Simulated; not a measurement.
Structure: SnSSe as a Janus 2H monolayer, at its r2SCAN minimum. The sheet's in-plane cell has a = 3.673 Å, b = 3.673 Å (γ = 120.0°), and its outermost atoms lie 3.30 Å apart along the normal. Sn has 3 S at 2.64 Å and 3 Se at 2.74 Å; S has 3 Sn at 2.64 Å; Se has 3 Sn at 2.74 Å.

```xyz
3
Lattice="3.6726 0.0000 0.0000 -1.8363 3.1806 0.0000 0.0000 0.0000 30.3293" Properties=species:S:1:pos:R:3 pbc="T T F"
Sn    0.0000    2.1204    9.0512
S     1.8363    1.0602   10.6263
Se    1.8363    1.0602    7.3226
```
Periodic in the plane only; c spans the vacuum.

3 runs of a plane-wave code on this cell differ in the functional (and in the settings that go with it). Levels are in eV from each run's valence top; v1 is the last filled band, c1 the first empty one.

Run A, mean stress -0.6 N/m (compression positive):

| point | v5 | v3 | v1 | c1 | c2 | c3 |
| --- | --- | --- | --- | --- | --- | --- |
| Γ | -2.12 | -1.35 | 0.00 | 1.28 | 4.77 | 5.27 |
| M | -4.74 | -2.87 | -0.76 | 0.84 | 3.00 | 5.05 |
| K | -5.31 | -3.93 | -0.58 | 1.79 | 3.22 | 7.08 |

Run B, mean stress -0.7 N/m (compression positive):

| point | v5 | v3 | v1 | c1 | c2 | c3 |
| --- | --- | --- | --- | --- | --- | --- |
| Γ | -2.16 | -1.36 | 0.00 | 1.94 | 5.44 | 5.98 |
| M | -4.80 | -2.90 | -0.79 | 1.53 | 3.70 | 5.75 |
| K | -5.38 | -3.97 | -0.60 | 2.50 | 3.93 | 7.81 |

Run C, mean stress 0.0 N/m (compression positive):

| point | v5 | v3 | v1 | c1 | c2 | c3 |
| --- | --- | --- | --- | --- | --- | --- |
| Γ | -1.89 | -1.25 | 0.00 | 0.96 | 4.56 | 4.77 |
| M | -4.42 | -2.69 | -0.63 | 0.48 | 2.70 | 4.69 |
| K | -4.95 | -3.60 | -0.46 | 1.35 | 2.83 | 6.55 |

Task: Match the runs to r2SCAN, HSE06, PBE0.

Result: A is HSE06, B is PBE0, C is r2SCAN. In order of the gap: r2SCAN 0.48, HSE06 0.84, PBE0 1.53 eV. The stress vanishes for r2SCAN, which relaxed the cell.

Note: simulated data, non-magnetic, for a generated structure that need not be the stable one.

Spin-orbit coupling is left out, which matters wherever the heavy atoms make up the band edges.

The stress of a hybrid is loosely converged in these runs.

The meshes of the hybrids are coarse, so their gaps aren't converged to the digits shown.
